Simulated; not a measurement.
Structure: Y4Sc2O9 on the sites of the B-type structure (relaxed group Cm), at its r2SCAN minimum. It is monoclinic, Cm (No. 8); a = 13.791 Å, b = 3.384 Å, c = 8.422 Å, β = 100.7° in the conventional setting, 12.88 Å³ an atom. Y has 7 O at 2.22–2.49 Å; Y has 7 O at 2.20–2.51 Å; Y has 6 O at 2.20–2.37 Å; Y has 7 O at 2.21–2.54 Å; Sc has 6 O at 2.04–2.30 Å; Sc has 6 O at 2.06–2.38 Å; O has 1 Sc at 2.09 Å and 4 Y at 2.40–2.41 Å; O has 3 Sc at 2.06–2.17 Å and 1 Y at 2.30 Å (further sites aren't listed).

```cif
data_structure
_symmetry_space_group_name_H-M 'Cm'
_symmetry_Int_Tables_number 8
_cell_length_a 13.7912
_cell_length_b 3.3838
_cell_length_c 8.4221
_cell_angle_alpha 90.000
_cell_angle_beta 100.657
_cell_angle_gamma 90.000
_cell_volume 386.26
loop_
_atom_site_label
_atom_site_type_symbol
_atom_site_symmetry_multiplicity
_atom_site_Wyckoff_symbol
_atom_site_fract_x
_atom_site_fract_y
_atom_site_fract_z
_atom_site_occupancy
Y1 Y 2 a 0.13278 0.50000 0.48600 1
Y2 Y 2 a 0.36259 0.00000 0.51622 1
Y3 Y 2 a 0.03270 0.00000 0.81945 1
Y4 Y 2 a 0.19293 0.50000 0.13512 1
Sc1 Sc 2 a 0.30812 0.00000 0.86489 1
Sc2 Sc 2 a 0.46971 0.50000 0.18266 1
O1 O 2 a 0.12091 0.00000 0.27923 1
O2 O 2 a 0.33506 0.50000 0.02795 1
O3 O 2 a 0.28564 0.50000 0.38172 1
O4 O 2 a 0.46233 0.00000 0.32330 1
O5 O 2 a 0.02452 0.50000 0.65105 1
O6 O 2 a 0.01121 0.50000 0.00724 1
O7 O 2 a 0.18345 0.00000 0.96333 1
O8 O 2 a 0.20815 0.00000 0.63423 1
O9 O 2 a 0.36991 0.50000 0.72760 1
```

The questions ask for values computed with a plane-wave code on this geometry. These are computed values for a non-magnetic cell that may be hypothetical; none is a measurement.

Given (8×8×4 mesh): With PBE the valence top lies at Γ and the conduction bottom at Y₂, 3.81 eV higher; the smallest vertical gap, at k = (3/8, 3/8, -1/4), is 4.00 eV.

Task: What does PBE+SOC give for the gap (8×8×4 mesh)?

Result: PBE+SOC gives an indirect gap of 3.80 eV, from Γ to Y₂; the least direct gap is 4.00 eV at k = (3/8, 3/8, -1/4). The gap differs by -0.01 eV from PBE's.

Task: How does the gap change from PBE to r2SCAN (8×8×4)?

Result: r2SCAN gives an indirect gap of 4.32 eV, from Γ to Y₂; the least direct gap is 4.51 eV at k = (3/8, 3/8, -1/4). The gap differs by +0.51 eV from PBE's.

Task: What does HSE06 give for the gap (4×4×2 mesh)?

Result: With HSE06 the valence top lies at Γ and the conduction bottom at Y₂, 5.40 eV higher; the smallest vertical gap, at k = (3/8, 3/8, -1/4), is 5.63 eV. The gap differs by +1.59 eV from PBE's.

Task: How does the gap change from PBE to PBE0 (4×4×2)?

Result: The PBE0 gap is indirect, 6.15 eV (Γ to Y₂), below the direct gap of 6.38 eV at k = (3/8, 3/8, -1/4). The gap differs by +2.34 eV from PBE's.

Only the levels marked +SOC include spin-orbit coupling.

Coordinates of k points refer to the reciprocal vectors of the primitive cell of the runs.

The meshes of the hybrids are coarse, so their gaps aren't converged to the digits shown.

Run times: 7 timed runs behind this (inputs of 15 atoms) took 15 s to 3.9 min of wall time each (median 83 s), on one NVIDIA H100 GPU, with 2 threads of AMD EPYC 7R13 (Zen 3). Among them: PBE band structure, 15 s; r2SCAN relaxation, 60 s; r2SCAN single point, 83 s; PBE0 single point, 2.3 min; HSE06 single point, 2.9 min; PBE relaxation, 3.9 min. Each time covers all that its run computed. The hosts were shared, and the program was a development build.
